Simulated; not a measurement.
**Eu7Hg12: frames of a relaxation, Eu_i, charge +0, atoms relaxed at the host's cell**

All numbers are calculated (r2SCAN, collinear spin, no spin-orbit coupling; PAW set soft_2, 500 eV, k-mesh 3×3×3), not measured.

Positions in Å and forces in eV/Å; free energies count from the last frame.

```
19
Lattice="7.476 -4.316 0.000 0.000 -8.633 0.000 2.492 -4.316 -7.484" Properties=species:S:1:pos:R:3:forces:R:3 pbc="T T T" step=1 dE=8.988eV
Eu    7.476  -12.949   -3.742    0.030   -0.040   -0.082
Eu    4.984   -8.633   -3.742   -0.085    0.022    0.108
Eu    7.487  -12.952   -7.550   -1.890    2.952    0.108
Eu    2.492   -4.316   -3.742    0.000   -0.063   -0.093
Eu    4.984   -8.633   -7.484    0.088    0.055   -0.039
Eu    2.469  -12.997   -7.480    1.661   -3.022    0.068
Hg    7.459  -10.090   -1.868    4.912    2.911   -7.677
Hg    4.984   -5.755   -1.871   -0.048   -0.183    0.015
Hg    7.476  -10.072   -5.613   -0.028   -0.068   -0.044
Hg    2.492  -10.072   -1.871    0.053   -0.055    0.036
Hg    4.984   -5.755   -5.613   -0.135    0.104   -0.044
Hg    2.521  -10.077   -5.630    4.488    2.687    7.328
Hg    2.492   -7.194   -1.871    0.088   -0.052    0.069
Hg    7.476   -7.194   -1.871    0.020    0.079    0.027
Hg    2.492   -7.194   -5.613   -0.007    0.097   -0.064
Hg    5.041  -11.544   -1.875   -3.721   -1.910   -4.596
Hg    7.446   -7.179   -5.581   -2.725   -1.634    3.822
Hg    4.984  -11.511   -5.613    0.189   -0.152   -0.078
Eu    6.338  -10.751    0.005   -2.888   -1.728    1.136
```

```
19
Lattice="7.476 -4.316 0.000 0.000 -8.633 0.000 2.492 -4.316 -7.484" Properties=species:S:1:pos:R:3:forces:R:3 pbc="T T T" step=5 dE=0.894eV
Eu    7.475  -12.954   -3.749   -0.031   -0.004    0.010
Eu    4.933   -8.519   -3.635   -0.115    0.184    0.016
Eu    7.184  -12.465   -7.468   -0.011   -0.033    0.009
Eu    2.567   -4.422   -3.849    0.107   -0.199   -0.026
Eu    4.991   -8.632   -7.485    0.034    0.016   -0.001
Eu    2.771  -13.470   -7.515   -0.029   -0.004    0.003
Hg    7.535  -10.018   -2.572   -0.082   -0.044   -0.109
Hg    4.998   -5.674   -1.854    0.029    0.114   -0.004
Hg    7.481  -10.009   -5.615    0.000    0.097   -0.086
Hg    2.555  -10.109   -1.880    0.070   -0.039    0.100
Hg    5.066   -5.787   -5.635    0.117   -0.047    0.008
Hg    2.580  -10.051   -4.909   -0.074   -0.059    0.094
Hg    2.400   -7.169   -1.841   -0.111    0.042    0.008
Hg    7.476   -7.275   -1.887   -0.001   -0.086    0.083
Hg    2.474   -7.291   -5.636   -0.017   -0.123   -0.008
Hg    4.924  -11.522   -2.508    0.074    0.041   -0.087
Hg    7.437   -7.249   -4.970    0.073    0.034    0.065
Hg    4.922  -11.485   -5.618   -0.100    0.065   -0.061
Eu    6.313  -10.769    0.005    0.067    0.045   -0.012
```

```
19
Lattice="7.476 -4.316 0.000 0.000 -8.633 0.000 2.492 -4.316 -7.484" Properties=species:S:1:pos:R:3:forces:R:3 pbc="T T T" step=16 dE=0.000eV
Eu    7.194  -13.119   -3.744    0.000    0.000    0.000
Eu    4.926   -8.416   -3.744   -0.001    0.000    0.000
Eu    7.044  -12.774   -7.486    0.000   -0.001   -0.001
Eu    2.657   -4.485   -3.744    0.000    0.000   -0.001
Eu    5.299   -8.458   -7.486    0.001    0.001    0.000
Eu    2.434  -13.421   -7.486    0.000    0.000    0.000
Hg    7.418  -10.113   -2.955   -0.001    0.001    0.000
Hg    4.926   -5.796   -1.814    0.000    0.000    0.001
Hg    7.418  -10.112   -5.772    0.000    0.000    0.001
Hg    2.434  -10.113   -1.716    0.000    0.000    0.000
Hg    4.925   -5.796   -5.674    0.000    0.000   -0.001
Hg    2.433  -10.112   -4.534    0.000   -0.001   -0.001
Hg    2.248   -7.176   -1.769    0.000    0.000    0.000
Hg    7.460   -7.425   -1.769    0.000   -0.001    0.000
Hg    2.391   -7.425   -5.719    0.000    0.001    0.000
Hg    5.070  -11.420   -1.768    0.000    0.000   -0.001
Hg    7.604   -7.176   -5.720    0.000    0.000    0.001
Hg    4.782  -11.419   -5.719   -0.001    0.000    0.000
Eu    7.418  -10.112   -0.002    0.000    0.000    0.000
```

Caveats: 4f shell without a U, which puts 4f levels too near the Fermi level; open f or d shells may hold a state above the lowest.

Wall time of the runs: r2SCAN single point (18 atoms), 39 s; r2SCAN cell relaxation (2 runs, 3 atoms), 28 to 58 s each; r2SCAN relaxation (19 atoms), 28 min. They ran on 8 threads of Intel Xeon Platinum 8488C (Sapphire Rapids). Launch command: `dft run input.yaml --threads 8 --pin off --max-ram 14336MiB --backend cpu --events-out ev --progress --plain --runs-dir out`. This isn't a like-for-like benchmark. The machines were shared with other jobs. The program was a development build.
